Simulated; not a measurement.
LaSe, relaxed from a PbO-type start to space group Pm-3m (read at 0.02 Å)

Computed with an electronic-structure code (plane waves, PAW, 420 eV cutoff): PBE, scalar-relativistic, no spin polarisation, Γ-centred 6×6×10 mesh, 0.05 eV Gaussian smearing; PAW files: the program's generated set soft_2.

```
CELL_PARAMETERS angstrom
5.26092 0.00000 0.00000
0.00000 5.26092 0.00000
0.00000 0.00000 3.70115
ATOMIC_POSITIONS crystal
La 0.50000 0.00000 0.50000
La 0.00000 0.50000 0.50000
Se 0.00000 0.00000 0.00000
Se 0.50000 0.50000 0.00000
```

This is a trial structure; measured cells of the compound in the Crystallography Open Database are in space group Fm-3m (rock salt).

The cell above was scaled in volume, and shape and atoms were relaxed at each volume within its symmetry. Energies are counted from the cell above.

Cell and atoms are those of this level's equilibrium.

| V (Å³/atom) | ΔE (meV/atom) | P (GPa) |
| --- | --- | --- |
| 24.20 | 18.7 | 4.4 |
| 24.59 | 9.6 | 3.1 |
| 25.10 | 2.4 | 1.5 |
| 25.61 | 0.0 | 0.0 |
| 26.12 | 2.1 | -1.3 |
| 26.63 | 8.1 | -2.5 |
| 27.40 | 23.7 | -4.0 |
| 28.17 | 46.2 | -5.3 |

(1) What do the points give for the equilibrium volume, the bulk modulus and its pressure derivative (third-order Birch–Murnaghan)?

Answer:

(1) V0 = 25.62 Å³/atom, B0 = 69 GPa, B0′ = 4.4.

B0·V0 = 69.0 GPa × 25.62 Å³ = 11.03 eV/atom sets the scale: near the minimum ΔE ≈ ½ B0 V0 x², with x = V/V0 − 1, and a pressure of 0.7 GPa squeezes the volume by about 1 %. At the ends of the curve: x = −5.5 % predicts 16.9 meV/atom and the run gives 18.7; x = +10.0 % predicts 54.7 meV/atom and the run gives 46.2. The lopsidedness is anharmonic: atoms resist being pushed together more than being pulled apart.

Spin–orbit coupling, which matters for such heavy elements, is left out. The run is a metal.

Wall times with 4 atoms in the input, where recorded: PBE fixed-volume relaxation (7 runs), 14 to 17 s each; PBE single point, 33 s. They ran on 2 threads of Arm Neoverse V1. Launch command: `dft run input.yaml --threads 2 --pin off --max-ram 2662MiB --backend cpu --events-out ev --progress --plain --runs-dir out`. Each time covers all that its run computed. The hosts were shared with other jobs. The program was a development build.
